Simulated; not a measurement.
Computed with DFT PBE, scalar-relativistic, plane waves, PAW. Settings: cutoff 420 eV, Γ-centred meshes spaced at most about 0.3 Å⁻¹, and about 0.25 Å⁻¹ or finer for metals (2π included), Gaussian smearing. No spin polarisation.

All energies are static (0 K, no zero-point motion).

**Question.** Order these relaxed structures of Mg3CdS2 by energy, lowest first, with the energy over the lowest of them.
A.

Space group P6/mmm (No. 191). a = 6.540 Å, b = 6.540 Å, c = 3.581 Å, α = 90.00°, β = 90.00°, γ = 120.00°
| atom | site | symmetry | x | y | z |
| --- | --- | --- | --- | --- | --- |
| Mg | 3f | mmm | 0.0000 | 0.5000 | 0.0000 |
| Cd | 1a | 6/mmm | 0.0000 | 0.0000 | 0.0000 |
| S | 2d | -6m2 | 0.6667 | 0.3333 | 0.5000 |

B.

Space group P6/mmm (No. 191). a = 6.676 Å, b = 6.676 Å, c = 3.464 Å, α = 90.00°, β = 90.00°, γ = 120.00°
```csv
atom,site,symmetry,x,y,z
Mg,3g,mmm,0.0000,0.5000,0.5000
Cd,1a,6/mmm,0.0000,0.0000,0.0000
S,2c,-6m2,0.6667,0.3333,0.0000
```

C.

Space group P6/mmm (No. 191). a = 5.255 Å, b = 5.255 Å, c = 9.580 Å, α = 90.00°, β = 90.00°, γ = 120.00°
```
atom  site  symmetry       x       y       z
  Mg    2d      -6m2  0.3333  0.6667  0.5000
  Mg    1a     6/mmm  0.0000  0.0000  0.0000
  Cd    1b     6/mmm  0.0000  0.0000  0.5000
   S    2e       6mm  0.0000  0.0000  0.2364
```

**Answer.** A (0 meV/atom), B (58 meV/atom), C (689 meV/atom). Counting S atoms around Cd and Mg (those within 1.25 times the shortest such distance or 1.15 times the sum of covalent radii, 1.27 where that leaves under three; the shortest distance is added where it exceeds 1.18 times the sum of covalent radii; a slash parts the counts of unlike sites): A has Mg 4, Cd 12 from 4.2 Å; B has Mg 4, Cd 6 from 3.9 Å; C has Mg 2/6 from 3.9 Å, Cd 2. All come from invented guesses. The lowest form computed isn't among them: it has space group P-3m1 (No. 164), 20.4 Å³/atom and lies 237 meV/atom below the best shown.

Cells relaxed within their symmetry can be saddle points. Some candidate types were left out of the draw beforehand, so a known form may be missing.
